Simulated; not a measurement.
Structure: a free-standing Janus 2H monolayer of SrClBr, at its r2SCAN minimum. The sheet's in-plane cell has a = 4.265 Å, b = 4.265 Å (γ = 120.0°), and its outermost atoms lie 3.45 Å apart along the normal. Sr has 3 Cl at 2.94 Å and 3 Br at 3.08 Å; Cl has 3 Sr at 2.94 Å; Br has 3 Sr at 3.08 Å.

```
CELL_PARAMETERS angstrom
4.26503 0.00000 0.00000
-2.13251 3.69362 0.00000
0.00000 0.00000 31.41610
ATOMIC_POSITIONS crystal
Sr 0.33333 0.66667 0.28895
Cl 0.66667 0.33333 0.34017
Br 0.66667 0.33333 0.23031
```
The sheet repeats along a and b alone.

5 runs of a plane-wave code on this cell differ in the functional (and in the settings that go with it). Levels are in eV from each run's valence top; v1 is the last filled band, c1 the first empty one.

Run A, mean stress +0.1 N/m (compression positive):

| point | v4 | v3 | v2 | v1 | c1 | c2 |
| --- | --- | --- | --- | --- | --- | --- |
| Γ | -1.21 | -0.06 | -0.02 | -0.02 | 6.57 | 8.25 |
| M | -1.30 | -1.18 | -0.28 | -0.01 | 6.62 | 8.97 |
| K | -1.59 | -0.98 | -0.69 | -0.03 | 7.01 | 8.87 |

Run B, mean stress +0.3 N/m (compression positive):

| point | v4 | v3 | v2 | v1 | c1 | c2 |
| --- | --- | --- | --- | --- | --- | --- |
| Γ | -1.08 | -0.07 | -0.07 | -0.06 | 4.69 | 6.12 |
| M | -1.15 | -1.11 | -0.29 | -0.01 | 4.68 | 6.87 |
| K | -1.40 | -0.94 | -0.66 | -0.03 | 5.03 | 6.71 |

Run C, mean stress 0.0 N/m (compression positive):

| point | v4 | v3 | v2 | v1 | c1 | c2 |
| --- | --- | --- | --- | --- | --- | --- |
| Γ | -1.14 | -0.07 | -0.07 | -0.06 | 5.25 | 6.71 |
| M | -1.22 | -1.12 | -0.30 | -0.01 | 5.09 | 7.51 |
| K | -1.45 | -0.95 | -0.66 | -0.03 | 5.43 | 7.31 |

Run D, mean stress -1.5 N/m (compression positive):

| point | v4 | v3 | v2 | v1 | c1 | c2 |
| --- | --- | --- | --- | --- | --- | --- |
| Γ | -1.07 | -0.07 | -0.07 | -0.06 | 4.36 | 5.91 |
| M | -1.15 | -1.15 | -0.30 | -0.01 | 4.42 | 6.66 |
| K | -1.41 | -0.97 | -0.68 | -0.03 | 4.78 | 6.52 |

Run E, mean stress +0.1 N/m (compression positive):

| point | v4 | v3 | v2 | v1 | c1 | c2 |
| --- | --- | --- | --- | --- | --- | --- |
| Γ | -1.21 | -0.06 | -0.03 | -0.03 | 5.85 | 7.48 |
| M | -1.29 | -1.16 | -0.28 | -0.01 | 5.87 | 8.21 |
| K | -1.57 | -0.97 | -0.68 | -0.03 | 6.26 | 8.10 |

Q: Match the runs to LDA, PBE, r2SCAN, HSE06, PBE0.

A: A is PBE0, B is PBE, C is r2SCAN, D is LDA, E is HSE06. In order of the gap: LDA 4.36, PBE 4.68, r2SCAN 5.09, HSE06 5.85, PBE0 6.57 eV.

The cell comes from a prototype generator: it can be a known phase or a hypothetical one. Spin polarisation is off.

Spin-orbit coupling is left out.

The stress of a hybrid is loosely converged in these runs.

The meshes of the hybrids are coarse, so their gaps aren't converged to the digits shown.

For some runs the program warns that the potential is rough where the density is thin, which bears on empty states near the vacuum.

Wall times with 3 atoms in the input: LDA single point, 2.6 s; PBE band structure, 3.3 s; r2SCAN single point, 5.8 s; PBE relaxation, 9.3 s; r2SCAN relaxation, 13 s; PBE0 single point, 58 s; HSE06 single point, 58 s. They ran on 4 threads of AMD EPYC 9R45 (Zen 5). Launch command: `dft run input.yaml --threads 4 --pin off --max-ram 5529MiB --backend cpu --events-out ev --progress --plain --runs-dir out`. This isn't a like-for-like benchmark. The hosts were shared, and the program was a development build.
